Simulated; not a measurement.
Theory: DFT PBE, scalar-relativistic, plane waves, PAW. Cutoff 420 eV, Γ-centred meshes of about 0.25 Å⁻¹ or finer for metals and 0.3 Å⁻¹ for insulators (2π included), Gaussian smearing. No spin polarisation.

Temperature and zero-point effects are left out.

Compare these two cells of Hf2H5, each relaxed at this level.

1.

Space group R3m:H (No. 160). a = 3.282 Å, b = 3.282 Å, c = 17.973 Å, α = 90.00°, β = 90.00°, γ = 120.00°
```json
{"atom": "Hf", "site": "3a", "symmetry": "3m", "x": "0.6667", "y": "0.3333", "z": "0.3214"}
{"atom": "Hf", "site": "3a", "symmetry": "3m", "x": "0.3333", "y": "0.6667", "z": "0.1616"}
{"atom": "H", "site": "3a", "symmetry": "3m", "x": "0.6667", "y": "0.3333", "z": "0.0387"}
{"atom": "H", "site": "3a", "symmetry": "3m", "x": "0.3333", "y": "0.6667", "z": "0.0190"}
{"atom": "H", "site": "3a", "symmetry": "3m", "x": "0.6667", "y": "0.3333", "z": "0.2012"}
{"atom": "H", "site": "3a", "symmetry": "3m", "x": "0.0000", "y": "0.0000", "z": "0.1142"}
{"atom": "H", "site": "3a", "symmetry": "3m", "x": "0.3333", "y": "0.6667", "z": "0.2689"}
```

2.

Space group P-3m1 (No. 164). a = 3.209 Å, b = 3.209 Å, c = 16.544 Å, α = 90.00°, β = 90.00°, γ = 120.00°
| atom | site | symmetry | x | y | z |
| --- | --- | --- | --- | --- | --- |
| Hf | 2d | 3m. | 0.3333 | 0.6667 | 0.5881 |
| Hf | 2c | 3m. | 0.0000 | 0.0000 | 0.7632 |
| H | 2c | 3m. | 0.0000 | 0.0000 | 0.0227 |
| H | 2d | 3m. | 0.6667 | 0.3333 | 0.5388 |
| H | 2c | 3m. | 0.0000 | 0.0000 | 0.6399 |
| H | 2d | 3m. | 0.3333 | 0.6667 | 0.7160 |
| H | 2d | 3m. | 0.6667 | 0.3333 | 0.8197 |

Question: Which would you expect to be lower, and how large is the difference?

Answer: Cell 2 is lower, by 16 meV/atom. Cell 1 has space group R3m (No. 160), 8.0 Å³/atom and no gap on its mesh; cell 2 has space group P-3m1 (No. 164), 10.5 Å³/atom and no gap. Counting H atoms around Hf (those within 1.25 times the shortest such distance or 1.15 times the sum of covalent radii; a slash parts the counts of unlike sites), cell 1 has Hf 7/11 and cell 2 has Hf 7/8. Cell 2 holds H–H pairs as short as in free H₂ molecules (shortest 0.75 Å); in cell 1 the shortest H–H distance is 1.85 Å. In cell 1, Hf on its first site has 3 H at 1.97 Å and 8 H at 2.10–2.27 Å; Hf on its second site is surrounded by 7 H at 1.93–2.08 Å; H on its first site is surrounded by 4 H at 1.85–1.93 Å, 3 Hf at 2.10 Å and 3 H at 2.33 Å; 4 more sites not described. In cell 2, Hf on its first site has 8 H at 2.02–2.12 Å and 6 Hf at 3.21 Å; around Hf on its second site lie 7 H at 2.01–2.07 Å and 6 Hf at 3.21 Å; H on its first site has 1 H at 0.75 Å; 4 more sites not described. Both come from trial cells of a structure search.

For metals, differences of a few meV/atom aren't resolved. Weakly bound directions are ill-defined at this level, which has no dispersion term (P-3m1), and this can change margins and order among such cells. These runs have no spin–orbit coupling, which can matter for Hf. With hydrogen, zero-point motion can shift such differences by 10 meV/atom or more. Cell 2 has imaginary phonons (to 209i cm⁻¹), so it is a saddle point at this level. Other cells relaxed within their symmetry can be saddle points.

Wall times, where recorded: PBE cell relaxation (2 runs, 7 to 14 atoms), 41 s to 5 min each on one thread; PBE phonon run, 62 min on 3 threads. They ran on Intel Xeon at 2.7 GHz. Launch command of the longest: `dft run input.yaml --threads 3 --pin off --max-ram 7680MiB --backend cpu --events-out ev --progress --plain --runs-dir out`. This isn't a like-for-like benchmark. The hosts were shared, so the times are rough. The program was a development build.
